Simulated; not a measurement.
Runs of the program on TiSe. The structure is cubic, space group Pm-3m (No. 221). The conventional cell has a = 3.204 Å, b = 3.204 Å, c = 3.204 Å, α = 90.00°, β = 90.00°, γ = 90.00°. Around Ti (site symmetry m-3m) lie 8 Se at 2.77 Å. Se (site symmetry m-3m) has 8 Ti at 2.77 Å as nearest neighbours. The cell was built by a generator and needn't be a form met in nature.

```csv
level,gap on the mesh (eV),pressure (GPa),relaxed volume (Å³/atom)
PBE+D3(BJ),none,0.0,15.63
PBE+D3(BJ)-ATM,none,0.0,15.75
PBE+D4,none,0.0,15.94
PBE,none,0.0,(a)
```

Alike in all rows: task relaxation of cell and atoms; potentials or basis built-in PAW; no spin polarisation; cell relaxed; k mesh 8 × 8 × 8; cutoff (eV) 420; smearing fermi-dirac 0.05 eV.

Task: Estimate the missing entries.

Result: (a) 16.43.

Caveats: the plane-wave basis is chosen anew once the cell has moved, so the energies of steps on either side of that aren't comparable; pairwise dispersion overbinds metals, which lowers pressure and volume (some runs).

A k mesh can miss the band edges, and the runs leave out spin-orbit coupling on Se.

A gap of «none» marks a metal or a gap under the smearing width.

Timing: 4 timed runs behind this (inputs of 2 atoms) needed 2.8 to 5.1 s of wall time each, on 2 threads of Arm Neoverse V1. Among them: PBE cell relaxation, 2.8 s; PBE+D3(BJ) cell relaxation, 4.9 s; PBE+D4 cell relaxation, 5.1 s. The times give a sense of scale, and aren't a controlled comparison. The hosts were shared, so the times are rough. The program was a development build.
